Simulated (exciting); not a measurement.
# RbPd (Fm-3m) in exciting: reference runs, part 2 of 2

exciting sodium. Earlier steps stand in the parts before.

**3. Equation of state, PBE, 27.92 Å³/atom (volume scaled by 0.94)**

input.xml reads:

```xml
<input>
  <title>RbPd</title>
  <structure speciespath="./" tshift="false">
    <crystal scale="1">
      <basevect>0.000000000000 5.732569195910 5.732569195910</basevect>
      <basevect>5.732569195910 0.000000000000 5.732569195910</basevect>
      <basevect>5.732569195910 5.732569195910 0.000000000000</basevect>
    </crystal>
    <species speciesfile="Rb.xml" rmt="2.3">
      <atom coord="0.500000000000 0.500000000000 0.500000000000"/>
    </species>
    <species speciesfile="Pd.xml" rmt="2.3">
      <atom coord="0.000000000000 0.000000000000 0.000000000000"/>
    </species>
  </structure>
  <groundstate do="fromscratch" ngridk="8 8 8" rgkmax="9" gmaxvr="14" lmaxapw="10" lmaxmat="10" lmaxvr="8" xctype="GGA_PBE" stype="Fermi Dirac" swidth="0.00183747" nempty="14" ValenceRelativity="iora*" epsengy="1e-05" epspot="1e-05" maxscl="60" outputlevel="normal"/>
</input>
```

Potentials or basis: all-electron LAPW+lo, shipped species files, valence relativity iora*.

Started as:

```
> OMP_NUM_THREADS=1 exciting_smp
```

INFO.OUT:

```text
================================================================================
EXCITING SODIUM started
[... 10 lines left out ...]

 Lattice vectors (cartesian) :
      0.0000000000      5.7325691959      5.7325691959
      5.7325691959      0.0000000000      5.7325691959
      5.7325691959      5.7325691959      0.0000000000

 Reciprocal lattice vectors (cartesian) :
     -0.5480252477      0.5480252477      0.5480252477
      0.5480252477     -0.5480252477      0.5480252477
[... 374 lines left out ...]
 Exchange energy                            :      -240.89199219
 Correlation energy                         :        -4.26730855
[... 266 lines left out ...]
 RMS change in effective potential (target) :  0.183972E-05  ( 0.100000E-04)
 Absolute change in total energy   (target) :  0.665907E-05  ( 0.100000E-04)
 Charge distance                   (target) :  0.580747E-08  ( 0.100000E-04)

++++++++++++++++++++++++++++++++++++++++++++++++++++++++++++++++++++++++++++++++
| Convergency criteria checked for the last 2 iterations                       +
| Convergence targets achieved. Performing final SCF iteration                 +
++++++++++++++++++++++++++++++++++++++++++++++++++++++++++++++++++++++++++++++++
 Total energy                               :     -8028.47467125
 _______________________________________________________________
 Fermi energy                               :         0.19179175
 Kinetic energy                             :      8336.66218140
 Coulomb energy                             :    -16119.97755432
 Exchange energy                            :      -240.89198977
 Correlation energy                         :        -4.26730856

 DOS at Fermi energy (states/Ha/cell)       :        42.75930186

 Electron charges :
     core                                   :        56.00000000
     core leakage                           :         0.00048908
     valence                                :        27.00000000
     interstitial                           :         3.72302796
     charge in muffin-tin spheres :
                  atom     1    Rb          :        34.89061116
                  atom     2    Pd          :        44.38636089
     total charge in muffin-tins            :        79.27697204
     total charge                           :        83.00000000

++++++++++++++++++++++++++++++++++++++++++++++++++++++++++++++++++++++++++++++++
[... 12 lines left out ...]
| EXCITING SODIUM stopped                                                      =
================================================================================
```

LINENGY.OUT:

```text
Species :    1 (Rb), atom :    1
 APW functions :
  l =  0, order =  1 :  -0.7525000000
  l =  1, order =  1 :  -0.8000000000E-01
  l =  2, order =  1 :   0.1500000000
  l =  2, order =  2 :   0.1500000000
  l =  3, order =  1 :   0.1500000000
  l =  3, order =  2 :   0.1500000000
[... 12 lines left out ...]
  l = 10, order =  1 :   0.1500000000
  l = 10, order =  2 :   0.1500000000
[... 34 lines left out ...]
  l.o. =  1, l =  0, order =  1 :   0.3375000000
  l.o. =  1, l =  0, order =  2 :   0.3375000000
  l.o. =  2, l =  1, order =  1 :   0.8600000000
  l.o. =  2, l =  1, order =  2 :   0.8600000000
  l.o. =  3, l =  2, order =  1 :   0.2050000000
  l.o. =  3, l =  2, order =  2 :   0.2050000000
  l.o. =  4, l =  0, order =  1 :   0.3375000000
  l.o. =  4, l =  0, order =  2 :   0.3375000000
  l.o. =  4, l =  0, order =  3 :   -2.860500000
  l.o. =  5, l =  1, order =  1 :   0.8600000000
  l.o. =  5, l =  1, order =  2 :   0.8600000000
  l.o. =  5, l =  1, order =  3 :   -1.602900000
```

EVALCORE.OUT:

```text
Species :    1 (Rb), atom :    1
 n =  1, l =  0, k =  1 :   -551.8978719
 n =  2, l =  0, k =  1 :   -73.38606888
 n =  2, l =  1, k =  1 :   -66.52404951
 n =  2, l =  1, k =  2 :   -64.29020438
 n =  3, l =  0, k =  1 :   -10.56999068
 n =  3, l =  1, k =  1 :   -8.111732333
 n =  3, l =  1, k =  2 :   -7.776200299
 n =  3, l =  2, k =  2 :   -3.476369668
 n =  3, l =  2, k =  3 :   -3.419412165

Species :    2 (Pd), atom :    1
 n =  1, l =  0, k =  1 :   -887.3479816
 n =  2, l =  0, k =  1 :   -129.3000643
 n =  2, l =  1, k =  1 :   -119.9126895
 n =  2, l =  1, k =  2 :   -114.0544097
 n =  3, l =  0, k =  1 :   -23.09347666
 n =  3, l =  1, k =  1 :   -19.38881745
 n =  3, l =  1, k =  2 :   -18.36759929
 n =  3, l =  2, k =  2 :   -11.81020097
 n =  3, l =  2, k =  3 :   -11.60656159
```

Wall time 5.9 min (1 thread of Arm Neoverse V2, shared host); peak memory 0.15 GiB.

What came out:

```
Free energy                                       : -218465.9380 eV
Band gap on the k mesh                            : none (metal or under the smearing width)
All electrons inside the program's atomic spheres : Rb 34.89; Pd 44.39 (radii Rb 2.3, Pd 2.3 bohr)
```

Caveat: the log's total energy holds no entropy term; the free energy is that total less TS from the occupations.

**4. Equation of state, PBE, 28.51 Å³/atom (volume scaled by 0.96)**

Changes to input.xml since step 3:

```diff
@@ -4,5 +4,5 @@
     <crystal scale="1">
-      <basevect>0.000000000000 5.732569195910 5.732569195910</basevect>
-      <basevect>5.732569195910 0.000000000000 5.732569195910</basevect>
-      <basevect>5.732569195910 5.732569195910 0.000000000000</basevect>
+      <basevect>0.000000000000 5.772940731682 5.772940731682</basevect>
+      <basevect>5.772940731682 0.000000000000 5.772940731682</basevect>
+      <basevect>5.772940731682 5.772940731682 0.000000000000</basevect>
     </crystal>
```

Started as:

```
> OMP_NUM_THREADS=1 exciting_smp
```

Wall time 1.8 min (1 thread of Arm Neoverse V2, shared host); peak memory 0.15 GiB.

Results (log left out):

* Free energy: -218465.9807 eV
* Band gap on the k mesh: none (metal or under the smearing width)
* All electrons inside the program's atomic spheres: Rb 34.89; Pd 44.38 (radii Rb 2.3, Pd 2.3 bohr)

Caveat: the log's total energy holds no entropy term; the free energy is that total less TS from the occupations.

**5. Equation of state, PBE, 29.10 Å³/atom (volume scaled by 0.98)**

Changes to input.xml since step 4:

```diff
@@ -4,5 +4,5 @@
     <crystal scale="1">
-      <basevect>0.000000000000 5.772940731682 5.772940731682</basevect>
-      <basevect>5.772940731682 0.000000000000 5.772940731682</basevect>
-      <basevect>5.772940731682 5.772940731682 0.000000000000</basevect>
+      <basevect>0.000000000000 5.812755374237 5.812755374237</basevect>
+      <basevect>5.812755374237 0.000000000000 5.812755374237</basevect>
+      <basevect>5.812755374237 5.812755374237 0.000000000000</basevect>
     </crystal>
```

Started as:

```
> OMP_NUM_THREADS=1 exciting_smp
```

It took 2.1 min on 1 thread of Arm Neoverse V2, shared host; peak memory 0.15 GiB.

It converged, with:

```
Free energy                                       : -218466.0150 eV
Band gap on the k mesh                            : none (metal or under the smearing width)
All electrons inside the program's atomic spheres : Rb 34.88; Pd 44.38 (radii Rb 2.3, Pd 2.3 bohr)
```

Caveat: the log's total energy holds no entropy term; the free energy is that total less TS from the occupations.

**6. Equation of state, PBE, 29.70 Å³/atom**

Changes to input.xml since step 5:

```diff
@@ -4,5 +4,5 @@
     <crystal scale="1">
-      <basevect>0.000000000000 5.812755374237 5.812755374237</basevect>
-      <basevect>5.812755374237 0.000000000000 5.812755374237</basevect>
-      <basevect>5.812755374237 5.812755374237 0.000000000000</basevect>
+      <basevect>0.000000000000 5.852031939765 5.852031939765</basevect>
+      <basevect>5.852031939765 0.000000000000 5.852031939765</basevect>
+      <basevect>5.852031939765 5.852031939765 0.000000000000</basevect>
     </crystal>
```

Potentials or basis: all-electron LAPW+lo, shipped species files, valence relativity iora*.

Started as:

```
> OMP_NUM_THREADS=1 exciting_smp
```

It took 2 min on 1 thread of Arm Neoverse V2, shared host; peak memory 0.15 GiB.

It converged, with:

```
Free energy                                       : -218466.0461 eV
Band gap on the k mesh                            : none (metal or under the smearing width)
All electrons inside the program's atomic spheres : Rb 34.88; Pd 44.37 (radii Rb 2.3, Pd 2.3 bohr)
```

Caveat: the log's total energy holds no entropy term; the free energy is that total less TS from the occupations.

**7. Equation of state, PBE, 30.29 Å³/atom (volume scaled by 1.02)**

Changes to input.xml since step 6:

```diff
@@ -4,5 +4,5 @@
     <crystal scale="1">
-      <basevect>0.000000000000 5.852031939765 5.852031939765</basevect>
-      <basevect>5.852031939765 0.000000000000 5.852031939765</basevect>
-      <basevect>5.852031939765 5.852031939765 0.000000000000</basevect>
+      <basevect>0.000000000000 5.890788247628 5.890788247628</basevect>
+      <basevect>5.890788247628 0.000000000000 5.890788247628</basevect>
+      <basevect>5.890788247628 5.890788247628 0.000000000000</basevect>
     </crystal>
```

Started as:

```
> OMP_NUM_THREADS=1 exciting_smp
```

Wall time 2.3 min (1 thread of Arm Neoverse V2, shared host); peak memory 0.15 GiB.

It converged, with:

```
Free energy                                       : -218466.0743 eV
Band gap on the k mesh                            : none (metal or under the smearing width)
All electrons inside the program's atomic spheres : Rb 34.88; Pd 44.37 (radii Rb 2.3, Pd 2.3 bohr)
```

Caveat: the log's total energy holds no entropy term; the free energy is that total less TS from the occupations.

**8. Equation of state, PBE, 30.89 Å³/atom (volume scaled by 1.04)**

Changes to input.xml since step 7:

```diff
@@ -4,5 +4,5 @@
     <crystal scale="1">
-      <basevect>0.000000000000 5.890788247628 5.890788247628</basevect>
-      <basevect>5.890788247628 0.000000000000 5.890788247628</basevect>
-      <basevect>5.890788247628 5.890788247628 0.000000000000</basevect>
+      <basevect>0.000000000000 5.929041191222 5.929041191222</basevect>
+      <basevect>5.929041191222 0.000000000000 5.929041191222</basevect>
+      <basevect>5.929041191222 5.929041191222 0.000000000000</basevect>
     </crystal>
```

Started as:

```
> OMP_NUM_THREADS=1 exciting_smp
```

It took 5.4 min on 1 thread of Arm Neoverse V2, shared host; peak memory 0.15 GiB.

It converged, with:

```yaml
Free_energy: -218466.0960 eV
Band_gap_on_the_k_mesh: none (metal or under the smearing width)
All_electrons_inside_the_program's_atomic_spheres: Rb 34.88; Pd 44.37 (radii Rb 2.3, Pd 2.3 bohr)
```

Caveat: the log's total energy holds no entropy term; the free energy is that total less TS from the occupations.
